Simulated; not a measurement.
In MnAl (CsCl type) the Mn atom of the primitive cell, with all its periodic images, is moved by 0.02 Å along x.

```
Mn Al
1.0
     2.94000    0.00000    0.00000
     0.00000    2.94000    0.00000
     0.00000    0.00000    2.94000
Mn Al
1 1
Direct
  0.00680 0.00000 0.00000
  0.50000 0.50000 0.50000
```

Theory: PBE, plane waves, PAW datasets (generated soft set 1).

Cutoff 420 eV; k-mesh 8×8×8 Γ-centred; Fermi–Dirac smearing of 0.1 eV; no spin polarisation.

Question: What force results, and what does it mean for the zone-centre vibration?

Answer: The force on it along the displacement is -0.1517 eV/Å, a force constant of 7.59 eV/Å². The cell stands under a pressure of -3.8 GPa, which shifts the constant from its value at the relaxed volume. With the reduced mass of 18.09 u the zone-centre optical mode lies at 338 cm⁻¹ (10.12 THz) in this finite-step estimate.

| atom | Fx (eV/Å) | Fy (eV/Å) | Fz (eV/Å) |
| --- | --- | --- | --- |
| Mn1 | -0.1517 | 0.0000 | 0.0000 |
| Al2 | 0.1517 | 0.0000 | 0.0000 |

This cubic structure is a model: it isn't the usual form of the substance at ambient conditions, and such phases are metastable or hypothetical. The k-mesh is modest, so these values aren't fully converged in k. Spin polarisation is left out, and a magnetic state may lie lower.
